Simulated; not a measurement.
Ti₂C and its competing phases

Level of theory: DFT PBE, scalar-relativistic, plane waves, PAW. All cells share a 420 eV cutoff and Γ-centred k meshes spaced at most about 0.3 Å⁻¹ (about 0.25 or finer for metals, 2π included). No spin polarisation.

Formation energies are uncorrected and refer to the elements' standard structures at the same level.

Temperature and zero-point effects are left out. The k mesh leaves some 4 meV/atom of noise in the energy of each metallic cell. The reference form of C is held partly by dispersion forces, which this level lacks.

The competitors are the elements and 4 reference phases of this chemical system (from databases or known types: Ti2C, Ti3C2, Ti8C5, TiC), relaxed at the same level; other known phases may be missing.

The candidate was reached from: a cell proposed by chemical analogy.

```cif
data_structure
_symmetry_space_group_name_H-M 'P 1'
_symmetry_Int_Tables_number 1
_cell_length_a 5.1454
_cell_length_b 5.1454
_cell_length_c 5.1454
_cell_angle_alpha 34.875
_cell_angle_beta 34.875
_cell_angle_gamma 34.875
_cell_volume 39.76
loop_
_atom_site_label
_atom_site_type_symbol
_atom_site_fract_x
_atom_site_fract_y
_atom_site_fract_z
_atom_site_occupancy
Ti1 Ti 0.74530 0.74530 0.74530 1
Ti2 Ti 0.25470 0.25470 0.25470 1
C1 C 0.00000 0.00000 0.00000 1
```

Question: Where does it stand against these competitors?

Answer: Not the lowest form: another structure of the same formula lies lower. Its formation energy is -0.652 eV/atom. The lowest competing phase at this composition is this:

| phase | space group | source | share of atoms | ΔE_f (eV/atom) |
| --- | --- | --- | --- | --- |
| Ti2C | Fd-3m (No. 227) | Materials Project | 1.0000 | -0.664 |

The candidate lies 12 meV/atom above this phase. The same end was reached from a Materials Project cell. That margin is within the range where metastable phases are often made. Whether it is a true minimum wasn't tested by phonons. It has the anti-cadmium chloride type.
